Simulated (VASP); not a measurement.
## BeTe in VASP: convergence with ENCUT

BeTe:

```
Be Te
1.0
     1.78700   -4.79745    0.00000
     1.78700    4.79745    0.00000
     0.00000    0.00000    3.56915
Be Te
1 1
Cartesian
  1.8066 0.0081 1.7685
  0.0022 -0.0036 -0.0138
```

The cell was built by a generator and needn't be a form met in nature.

The cell isn't the ideal one: atoms moved at random, drawn with an rms of 0.02 Å.

```yaml
Program: VASP 6.6.1
Task: single point
Functional: PBE
Potentials_or_basis: VASP PAW PBE potentials, release 64 (Be, Te)
Cutoff: 200 eV
k_mesh: 6 × 6 × 6
Occupations: gaussian, width 0.02 eV
Spin: no spin polarisation
```

These are the settings of the first run; the series varies ENCUT, with any setting tied to it.

Hardware: 1 thread of Intel(R) Xeon(R) 6975P-C (Granite Rapids), on a shared host.

```
 ENCUT  energy less the tightest run, at zero smearing (meV/atom)  SCF cycles  CPU time (s)  peak memory (GiB)
200 eV                                                       7.29          14           5.1               0.12
250 eV                                                       1.16          14           9.6               0.14
300 eV                                                       0.52          14            13               0.15
350 eV                                                       0.43          14            12               0.17
400 eV                                                       0.28          14            16               0.19
450 eV                                                       0.17          14            20               0.21
500 eV                                                       0.11          14            26               0.24
600 eV                                                       0.08          14            32               0.27
800 eV                                                       0.00          14            56               0.35
```

Against the tightest run, the energy stays within 1 meV/atom from 300 eV on. The tightest run that finished is the yardstick and may itself not be fully converged.

The run has no spin-orbit coupling, so splittings on Te are missing.
